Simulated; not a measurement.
**Mn₂C, all-electron reference calculation**

This is artificial Mn₂C built from a small cell holding one bonded unit and then distorted.

PBE, full-potential LAPW, scalar-relativistic, point nucleus. Occupations are Fermi–Dirac at 0.15 eV on a coarse k-mesh, 2×2×2 (half-step shift); the results hold for that mesh. In metals such a mesh can move stress, forces and moments by their own size. Spin-restricted. With Mn in the cell, a run with spin could end lower. Atoms are numbered as listed.

Lattice vectors (Å):
```
0.0609 4.3761 4.1674
4.3464 0.0547 4.1735
4.2663 4.3021 0.1349
```

| atom | x | y | z (fractional) |
| --- | --- | --- | --- |
| C1 | 0.5302 | 0.8742 | 0.8606 |
| Mn2 | 0.8721 | 0.0531 | 0.4122 |
| Mn3 | 0.3409 | 0.6228 | 0.8404 |

**Question.** What forces and pressure does this calculation give?

**Answer.** 
```json
{"atom": "C1", "Fx (eV/Å)": "-2.885", "Fy (eV/Å)": "-1.922", "Fz (eV/Å)": "0.038"}
{"atom": "Mn2", "Fx (eV/Å)": "1.304", "Fy (eV/Å)": "0.969", "Fz (eV/Å)": "-2.606"}
{"atom": "Mn3", "Fx (eV/Å)": "1.581", "Fy (eV/Å)": "0.952", "Fz (eV/Å)": "2.568"}
```

Stress xx yy zz yz xz xy in GPa, positive in compression: -8.15 -5.49 -14.96 -1.61 0.28 -2.04.

```
All-electron E − TS, for this scheme : -64077.188 eV
Pressure                             : -9.53 GPa
Largest force                        : 3.467 eV/Å
```
